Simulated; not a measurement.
Geometry optimisation: input, command and trajectory.

```yaml
crystal:
  lattice:
    - [6.7312655889, 0.0, 0.0]
    - [-3.3656327945, 5.8294469997, 0.0]
    - [0.0, 0.0, 6.5534441242]
  atoms:
    - { symbol: Ge, position: [0.0, 0.0, 0.0] }
    - { symbol: Ge, position: [0.0, 0.0, 0.5] }
    - { symbol: Cl, position: [0.26, 0.0, 0.25] }
    - { symbol: Cl, position: [0.26, 0.26, 0.75] }
    - { symbol: Cl, position: [0.0, 0.26, 0.25] }
    - { symbol: Cl, position: [0.74, 0.0, 0.75] }
    - { symbol: Cl, position: [0.74, 0.74, 0.25] }
    - { symbol: Cl, position: [0.0, 0.74, 0.75] }
basis:
  ecutwfc: 420
kpoints:
  mp_grid: { grid: [3, 3, 4] }
hamiltonian:
  xc: pbe
scf:
  occupations: { method: gaussian, width: 0.1 }
  lower_state_search: "off"
output:
  forces: true
  stress: true
  eigenvalues: true
relax:
  adjacent_minimum: "off"
  f_tol: 0.04
  max_steps: 70
  cell: { stress_tol: 0.4 }
```

```bash
dft run input.yaml --threads 1 --pin off --max-ram 2560MiB --backend cpu --events-out ev --progress --plain --runs-dir out
```

Method: DFT PBE, scalar-relativistic, plane waves, PAW.

Of 5 frames 4 are shown, positions in Å and forces in eV/Å; the SCF threshold varies from step to step. Steps run on the plane waves of an earlier cell, with a Pulay correction in the pressure. The basis is chosen afresh for the last frame, the zero of the energies, and at times for earlier ones too; energy and pressure step there, also at an unchanged geometry.

```xyz
8
Lattice="6.7313 0.0000 0.0000 -3.3656 5.8294 0.0000 0.0000 0.0000 6.5534" Properties=species:S:1:pos:R:3:forces:R:3 pbc="T T T" step=1 free_energy_over_end_meV_per_atom=145.76 pressure_GPa=4.83
Ge    0.0000    0.0000    0.0000    0.0000    0.0000    0.0000
Ge    0.0000    0.0000    3.2767    0.0000    0.0000    0.0000
Cl    1.7501    0.0000    1.6384    1.8138    0.0000    0.0000
Cl    0.8751    1.5157    4.9151    0.9069    1.5708    0.0000
Cl   -0.8751    1.5157    1.6384   -0.9069    1.5708    0.0000
Cl    4.9811    0.0000    4.9151   -1.8138    0.0000    0.0000
Cl    2.4906    4.3138    1.6384   -0.9069   -1.5708    0.0000
Cl   -2.4906    4.3138    4.9151    0.9069   -1.5708    0.0000
8
Lattice="6.8208 0.0000 0.0000 -3.4104 5.9070 0.0000 0.0000 0.0000 6.2409" Properties=species:S:1:pos:R:3:forces:R:3 pbc="T T T" step=2 free_energy_over_end_meV_per_atom=1.52 pressure_GPa=-0.23
Ge    0.0000    0.0000    0.0000    0.0000    0.0000    0.0000
Ge    0.0000    0.0000    3.1204    0.0000    0.0000    0.0000
Cl    1.9460    0.0000    1.5602    0.0289    0.0000    0.0000
Cl    0.9730    1.6853    4.6807    0.0144    0.0250    0.0000
Cl   -0.9730    1.6853    1.5602   -0.0144    0.0250    0.0000
Cl    4.8748    0.0000    4.6807   -0.0289    0.0000    0.0000
Cl    2.4374    4.2217    1.5602   -0.0144   -0.0250    0.0000
Cl   -2.4374    4.2217    4.6807    0.0144   -0.0250    0.0000
8
Lattice="6.8490 0.0000 0.0000 -3.4245 5.9314 0.0000 0.0000 0.0000 6.1230" Properties=species:S:1:pos:R:3:forces:R:3 pbc="T T T" step=3 free_energy_over_end_meV_per_atom=0.64 pressure_GPa=-0.16
Ge    0.0000    0.0000    0.0000    0.0000    0.0000    0.0000
Ge    0.0000    0.0000    3.0615    0.0000    0.0000    0.0000
Cl    1.9679    0.0000    1.5307   -0.1120    0.0000    0.0000
Cl    0.9839    1.7043    4.5922   -0.0560   -0.0970    0.0000
Cl   -0.9839    1.7043    1.5307    0.0560   -0.0970    0.0000
Cl    4.8811    0.0000    4.5922    0.1120    0.0000    0.0000
Cl    2.4406    4.2272    1.5307    0.0560    0.0970    0.0000
Cl   -2.4406    4.2272    4.5922   -0.0560    0.0970    0.0000
8
Lattice="6.8477 0.0000 0.0000 -3.4238 5.9303 0.0000 0.0000 0.0000 6.1601" Properties=species:S:1:pos:R:3:forces:R:3 pbc="T T T" step=5 free_energy_over_end_meV_per_atom=0.00 pressure_GPa=-0.06
Ge    0.0000    0.0000    0.0000    0.0000    0.0000    0.0000
Ge    0.0000    0.0000    3.0801    0.0000    0.0000    0.0000
Cl    1.9565    0.0000    1.5400   -0.0259    0.0000    0.0000
Cl    0.9782    1.6944    4.6201   -0.0130   -0.0225    0.0000
Cl   -0.9782    1.6944    1.5400    0.0130   -0.0225    0.0000
Cl    4.8912    0.0000    4.6201    0.0259    0.0000    0.0000
Cl    2.4456    4.2359    1.5400    0.0130    0.0225    0.0000
Cl   -2.4456    4.2359    4.6201   -0.0130    0.0225    0.0000
```

The start puts this composition into another compound's structure type, which needn't suit it. At the end the space group is P6_3/mcm (tolerance 0.05 Å).

It took 18 s on 1 thread of Intel(R) Xeon(R) 6975P-C (Granite Rapids) (shared host), peak memory 0.52 GiB.

The k mesh is coarse. The cell holds chains, and where no dispersion correction was added their binding is poorly described.